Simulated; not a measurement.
## Mn started on a Si site in β-Si3N4, 42 atoms, charge −1 (first site at 0.232, 0.406, 0.417 in fractions of the cell)

All numbers come from an electronic-structure code (PAW, plane waves, no spin–orbit coupling) at the single k point (¼, ¼, ¼) without its symmetry partners. The atoms were relaxed with PBEsol in a fixed cell; other functionals are single points on those atoms unless said otherwise. The valence top and gap of the host come from its small cell on a dense mesh, with the band extrema sought between the mesh points, lined up by the mean potential, PBEsol gap 4.19 eV, HSE06 gap 5.76 eV, r²SCAN gap 4.98 eV. The charge correction uses an assumed dielectric constant of 8.

Relaxed structure:

```
CELL_PARAMETERS angstrom
7.62472 0.00000 0.00000
-3.81236 6.60320 0.00000
0.00000 0.00000 8.73130
ATOMIC_POSITIONS crystal
Si 0.17232 0.76284 0.08316
Si 0.17220 0.77266 0.41650
Si 0.17238 0.76313 0.74955
Si 0.23113 0.40159 0.08200
Si 0.23192 0.40248 0.75067
Si 0.59090 0.82581 0.08269
Si 0.59418 0.83094 0.41651
Si 0.59128 0.82617 0.74997
Si 0.82709 0.23534 0.24899
Si 0.82781 0.23575 0.58322
Si 0.82545 0.23389 0.91608
Si 0.76448 0.59323 0.24915
Si 0.76449 0.59332 0.58341
Si 0.76570 0.59332 0.91622
Si 0.40882 0.17239 0.24618
Si 0.40938 0.17299 0.58616
Si 0.40427 0.17079 0.91626
Mn 0.23826 0.40870 0.41626
N 0.33146 0.66246 0.08221
N 0.33653 0.68435 0.41744
N 0.33185 0.66314 0.75107
N 0.66776 0.33495 0.24667
N 0.66837 0.33517 0.58567
N 0.66473 0.33337 0.91615
N 0.33571 0.02304 0.08096
N 0.33226 0.03453 0.41633
N 0.33549 0.02347 0.75127
N 0.96979 0.30256 0.08168
N 0.95940 0.30272 0.41589
N 0.97035 0.30274 0.75066
N 0.69949 0.67209 0.08212
N 0.69718 0.67113 0.41627
N 0.69964 0.67230 0.75050
N 0.67212 0.97203 0.24755
N 0.67280 0.97250 0.58513
N 0.66924 0.97055 0.91637
N 0.02690 0.70307 0.24932
N 0.02685 0.70322 0.58341
N 0.02720 0.69740 0.91629
N 0.30687 0.32236 0.23339
N 0.30959 0.32501 0.59926
N 0.29510 0.32327 0.91630
```

Chemical potentials μ are those of reference phases of the elements at zero temperature by the same functional (the usual solids, diamond for C, grey Sn, and the molecules H2, N2, O2, F2, Cl2, Br2 and S8).

```tsv
functional	E(defect) − E(host) − Σ nμ + q·E_VBM (eV)	monopole (eV)	alignment (eV)	formation energy at E_F = VBM (eV)	moment (μB)	wall time, shared host
PBEsol	5.58	0.33	-0.14	5.77	4.0	50 s on NVIDIA H100 (relaxation)
HSE06	5.03	0.33	-0.15	5.21	4.0	54 s on NVIDIA H100
r²SCAN	4.98	0.33	-0.14	5.17	4.0	18 s on NVIDIA H100
```

HSE06 one-electron levels near the gap (the ten most localised at most), from the host's valence top, not corrected for the charge's images:

| level (eV) | spin | filling | atoms sharing it | element of the atom with most weight |
| --- | --- | --- | --- | --- |
| -0.07 | up | 1.00 | 7.9 | Mn |
| 0.53 | up | 1.00 | 5.6 | Mn |
| 0.61 | up | 1.00 | 5.6 | Mn |
| 3.05 | up | 0.00 | 3.0 | Mn |
| 5.04 | down | 0.00 | 1.9 | Mn |
| 5.14 | down | 0.00 | 2.6 | Mn |
| 5.36 | down | 0.00 | 2.6 | Mn |
| 5.41 | down | 0.00 | 2.4 | Mn |
| 5.61 | down | 0.00 | 2.8 | Mn |

r²SCAN one-electron levels near the gap (the ten most localised at most), from the host's valence top, not corrected for the charge's images:

| level (eV) | spin | filling | atoms sharing it | element of the atom with most weight |
| --- | --- | --- | --- | --- |
| 0.31 | up | 1.00 | 4.8 | Mn |
| 1.04 | up | 1.00 | 3.8 | Mn |
| 1.15 | up | 1.00 | 3.4 | Mn |
| 2.00 | up | 0.00 | 3.0 | Mn |
| 3.63 | down | 0.00 | 1.7 | Mn |
| 3.85 | down | 0.00 | 2.3 | Mn |
| 3.96 | down | 0.00 | 1.7 | Mn |
| 4.16 | down | 0.00 | 2.6 | Mn |
| 4.36 | down | 0.00 | 2.4 | Mn |

All elements are taken at their own reference at once; growth conditions shift these energies, within the limits that competing phases set.

One k point and a cell of this size can leave errors of several tenths of an eV in such numbers.
